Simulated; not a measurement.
Level of theory: DFT PBE, scalar-relativistic, plane waves, PAW. All cells share a 420 eV cutoff and Γ-centred k meshes spaced at most about 0.3 Å⁻¹ (about 0.25 or finer for metals, 2π included). Collinear spin in cells that started with moments and kept them past the coarse steps, no spin elsewhere.

Temperature and zero-point effects are left out. All come from trial cells, and lower structures may exist.

Question: Order these relaxed structures of Sc3In by energy, lowest first, with the energy over the lowest of them.
A.

```xyz
4
Lattice="0.0000 3.5980 3.5980 3.5980 0.0000 3.5980 3.5980 3.5980 0.0000" Properties=species:S:1:pos:R:3 pbc="T T T"
Sc    0.0000    0.0000    0.0000
Sc    1.7990    1.7990    1.7990
Sc    5.3971    5.3971    5.3971
In    3.5980    3.5980    3.5980
```

B.

```xyz
4
Lattice="-2.9741 2.9741 2.9741 2.9741 -2.9741 2.9741 2.9741 2.9741 -2.9741" Properties=species:S:1:pos:R:3 pbc="T T T"
Sc    2.9741    0.0000    0.0000
Sc    0.0000    2.9741    0.0000
Sc    0.0000    0.0000    2.9741
In    0.0000    0.0000    0.0000
```

C.

```xyz
8
Lattice="6.4194 0.0000 0.0000 -3.2097 5.5594 0.0000 0.0000 0.0000 5.2205" Properties=species:S:1:pos:R:3 pbc="T T T"
Sc    1.6217    0.9363    3.9154
Sc    3.2097    3.6868    3.9154
Sc   -1.5880    4.6231    1.3051
Sc    1.5880    4.6231    1.3051
Sc    0.0000    1.8726    1.3051
Sc    4.7977    0.9363    3.9154
In    3.2097    1.8531    1.3051
In    0.0000    3.7063    3.9154
```

Answer: C (0 meV/atom), A (128 meV/atom), B (716 meV/atom). Forms: C Ni3Sn (D0_19) type, P6_3/mmc, moments up to 0.3 μB; A BiF3 (D0_3) type, Fm-3m, moments up to 0.4 μB; B Im-3m, moments up to 0.6 μB. Counting all near atoms (those within 1.25 times the shortest distance at each site; a plus sign parts nearer from farther groups): C has Sc 12, In 12; A has Sc 8+6, In 8+6; B has Sc 6, In 6.

The magnetic state reached may not be the lowest. Cells relaxed within their symmetry can be saddle points. The part of the Crystallography Open Database at hand lists Sc3In in space group No. 194; sharing a group (P6_3/mmc) doesn't make a cell the listed structure. Some types were kept out of the candidates beforehand, so the set may lack a known form.

Cost: 3 of the runs behind this (PBE cell relaxation; inputs of 4 to 8 atoms) took 85 s to 3.3 min of wall time each, on one thread of AMD EPYC 7R13 (Zen 3). Launch command: `dft run input.yaml --threads 1 --pin off --max-ram 2560MiB --backend cpu --events-out ev --progress --plain --runs-dir out`. The hosts were shared, so the times are rough. The program was a development build.
